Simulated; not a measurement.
**Polymorphs and borrowed structures of MgB2C2**

MgB2C2 was placed in 3 structures, borrowed from other compounds or built from prototypes, and relaxed with PBEsol and then r2SCAN+rVV10 in a plane-wave code, symmetry kept. Energies are static, from a final single point; gaps are the least over its mesh and special points. The cells were built from prototypes, so some may not be known phases; spin polarisation is off.

```json
{"start": "BaAg2O2 type (No. 141)", "ends in": "I4_1/amd", "volume (Å³/atom)": "10.23", "energy, r2SCAN+rVV10 (meV/atom)": "261", "gap, r2SCAN+rVV10 (eV)": "0.56", "shaken (PBEsol)": "not tested"}
{"start": "BaCu2S2 type (No. 139)", "ends in": "I4/mmm", "volume (Å³/atom)": "7.82", "energy, r2SCAN+rVV10 (meV/atom)": "413", "gap, r2SCAN+rVV10 (eV)": "1.25", "shaken (PBEsol)": "falls 148 meV"}
{"start": "CaGa2As2 type (No. 166)", "ends in": "R-3m", "volume (Å³/atom)": "8.90", "energy, r2SCAN+rVV10 (meV/atom)": "0", "gap, r2SCAN+rVV10 (eV)": "0.87", "shaken (PBEsol)": "returns (10 atoms)"}
```
Energies count from the lowest cell; the last column tells what a randomly displaced small cell does when relaxed without symmetry, which tests only the distortions that fit it.

Of the symmetric cells the lowest is the one started from CaGa2As2 type (No. 166), which ends in R-3m (No. 166), 261 meV an atom below the next (BaAg2O2 type (No. 141)). Other structures, not tried here, could lie lower.

The falls are PBEsol's, in meV an atom on the shaken cell's own mesh; a cell that falls isn't a minimum, and its place in the table may change once it distorts.

The cells in order of energy (the first three):
- CaGa2As2 type (No. 166): R-3m, 8.90 Å³ an atom. Around Mg lie 6 C at 2.32 Å and 6 B at 2.43 Å; around B lie 3 C at 1.60 Å and 3 Mg at 2.43 Å; around C lie 3 B at 1.60 Å and 3 Mg at 2.32 Å.
- BaAg2O2 type (No. 141): I4_1/amd, 10.23 Å³ an atom. Mg is surrounded by 6 C at 2.37–2.51 Å; B is surrounded by 2 C at 1.44 Å; C is surrounded by 2 B at 1.44 Å and 3 Mg at 2.37–2.51 Å.
- BaCu2S2 type (No. 139): I4/mmm, 7.82 Å³ an atom. Around Mg lie 8 C at 2.53 Å; around B lie 4 C at 1.68 Å; around C lie 4 B at 1.68 Å and 4 Mg at 2.53 Å.

The lowest symmetric cell:
```
CELL_PARAMETERS angstrom
1.38322 0.79860 6.71049
-1.38322 0.79860 6.71049
0.00000 -1.59720 6.71049
ATOMIC_POSITIONS crystal
Mg 0.00000 0.00000 0.00000
B 0.42421 0.42421 0.42421
B 0.57579 0.57579 0.57579
C 0.24950 0.24950 0.24950
C 0.75050 0.75050 0.75050
```

Wall times with 5 to 10 atoms in the input: r2SCAN+rVV10 single point (3 runs), 5.5 to 10 s each; PBEsol relaxation (5 runs), 7.1 to 71 s each; r2SCAN+rVV10 relaxation (3 runs), 19 to 25 s each. They ran on 2 to 4 threads of AMD EPYC 9R45 (Zen 5) or Arm Neoverse V1. Launch command of the longest: `dft run input.yaml --threads 2 --pin off --max-ram 2211MiB --backend cpu --events-out ev --progress --plain --runs-dir out`. Each time covers all that its run computed. The hosts were shared, so the times are rough. The program was a development build.
